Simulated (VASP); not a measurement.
A run of VASP 6.6.1 is set up as follows.

Contents of INCAR:

```
SYSTEM = Te2Pd
PREC = Accurate
ENCUT = 520
EDIFF = 1E-6
ISMEAR = 0
SIGMA = 0.05
LREAL = .FALSE.
LASPH = .TRUE.
NELM = 60
ALGO = Fast
ISIF = 2
LWAVE = .FALSE.
LCHARG = .TRUE.
ISPIN = 2
MAGMOM = 0.5 0 0
LORBIT = 11
LMAXMIX = 4
LDAU = .TRUE.
LDAUTYPE = 2
LDAUL = 2 -1
LDAUU = 4 0
LDAUJ = 0 0
LDAUPRINT = 1
GGA = PE
LELF = .TRUE.
LVHAR = .TRUE.
```

Contents of KPOINTS:

```
Automatic mesh
0
G
  5 5 5
  0 0 0
```

The input POSCAR:

```
Te2Pd
1.0
    0.0000000000      3.3374898800      3.3374898800
    3.3374898800      0.0000000000      3.3374898800
    3.3374898800      3.3374898800      0.0000000000
Pd Te
1 2
Direct
    0.0000000000      0.0000000000      0.0000000000
    0.2500000000      0.2500000000      0.2500000000
    0.7500000000      0.7500000000      0.7500000000
```

Potentials or basis: VASP PAW PBE potentials, release 64 (Pd, Te).

The run is started by

```console
$ cat potpaw_PBE.64/Pd/POTCAR potpaw_PBE.64/Te/POTCAR > POTCAR
$ mpirun -np 1 vasp_std > vasp.out
```

Predict the band gap on the k mesh.

none (metal or under the smearing width).

Predict the net moment.

0.00 μB per cell.

Estimate the pressure.

1.5 GPa.

Eigenvalues of the final occupation matrices:
```tsv
site	spin	trace	eigenvalues
site 1 d	1	4.56	0.90 0.90 0.90 0.93 0.93
site 1 d	2	4.56	0.90 0.90 0.90 0.93 0.93
```

Caveat: the U is typed as a test and isn't derived for this compound. The state reached can hang on the start; a lower one may exist.

The PBE+U single point behind this (3 atoms in its input) took 21 s on one MPI rank of Intel Xeon Platinum 8559C (Emerald Rapids). The host was shared with other jobs, which can slow a run.
